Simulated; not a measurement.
## Polymorphs of TbC4

Theory: DFT PBE, scalar-relativistic, plane waves, PAW, and for the lanthanide a 4f-in-core norm-conserving potential. Settings: cutoff 690 eV, Γ-centred meshes spaced at most about 0.3 Å⁻¹, and about 0.25 Å⁻¹ or finer for metals (2π included), Gaussian smearing. No spin polarisation.

Energies over the elements count from the elements' standard structures at the same level, with no fitted energy shifts.

These are static total energies at zero pressure. The comparison covers the computed candidates alone. No dispersion correction is applied, so the spacing and binding between layers, chains or molecules are poorly described (P6/mmm at 27.7 Å³/atom), and this can change margins and order among such cells. In I4/mmm at 12.7 Å³/atom, P6/mmm at 10.2 Å³/atom, P6/mmm at 27.7 Å³/atom, Pm-3m at 9.6 Å³/atom, I4/mmm at 14.4 Å³/atom and others an odd number of valence electrons (the lanthanide is held trivalent, its 4f shell in the core) allows no gap without spin; another valence of the lanthanide, a larger cell or a magnetic state could open one. The reference form of C is held partly by dispersion forces, which this level lacks.

Invented guesses were relaxed alike, and ends that match in structure were merged. ΔE counts from the first row. Coordination counts C atoms around Tb (those within 1.25 times the shortest such distance or 1.15 times the sum of covalent radii, 1.27 where that leaves under three; a plus sign parts nearer from farther groups). The ends were matched against large subsets of the Crystallography Open Database and the Materials Project, so a missing match doesn't prove that a structure is unreported.

```csv
#,reached from,type and space group,atoms,Å³/atom,coordination,ΔE (meV/atom),gap on mesh (eV),in databases
1,"TiAu4 type (I4/m), changed on relaxing",I4/mmm (No. 139),5,12.7,Tb 12,0,0.00,no match
2,"Co4H type (P-3m1), changed on relaxing",P6/mmm (No. 191),5,10.2,Tb 12,167,0.00,no match
3,random cell,P6/mmm (No. 191),5,27.7,Tb 12,1157,0.00,no match
4,Mn4N type (Pm-3m),Pm-3m (No. 221),5,9.6,Tb 12+8,1708,0.00,no match
5,NbF4 type (I4/mmm),I4/mmm (No. 139),5,14.4,Tb 6,1816,0.00,no match
6,random cell,Pm-3m (No. 221),5,18.4,Tb 6,3670,0.00,no match
```

The lowest: Space group I4/mmm (No. 139), tetragonal, a = 6.924 Å, c = 2.648 Å. Around Tb lie 12 C at 2.59–2.67 Å and 2 Tb at 2.65 Å; C has 2 C at 1.40 Å, 3 Tb at 2.59–2.67 Å and 2 C at 2.65 Å. Its energy over the elements is +0.47 eV/atom. It can't be a ground state, since the elements alone are lower. An observed structure of this formula, if there is one, may be missing.

```
Tb C
1.0
    -3.46215    3.46215    1.32422
     3.46215   -3.46215    1.32422
     3.46215    3.46215   -1.32422
Tb C
1 4
Direct
  0.00000 0.00000 0.00000
  0.72754 0.72754 0.45507
  0.27246 0.27246 0.54493
  0.27246 0.72754 0.00000
  0.72754 0.27246 0.00000
```

The second: Space group P6/mmm (No. 191), hexagonal, a = 2.673 Å, c = 8.207 Å. Around Tb lie 6 Tb at 2.67 Å and 12 C at 2.68 Å; around C lie 3 C at 1.54 Å, 6 C at 2.67 Å and 3 Tb at 2.68 Å. Counting C atoms around Tb, the first and the second both have Tb 12. The first holds C–C chains (shortest 1.40 Å); the second holds C–C nets (shortest 1.54 Å). Cells relaxed within their symmetry can be saddle points. Some structure types and database cells were kept out of the candidates from the start, so a known form may be missing.

The lanthanide is trivalent by construction, without f bands, f moments or other valences. The reference runs of the other elements, and any phases without the lanthanide, used 420 eV, which shifts energies against them by under 10 meV/atom. The lanthanide's reference is the lowest of its hcp, dhcp and fcc cells.
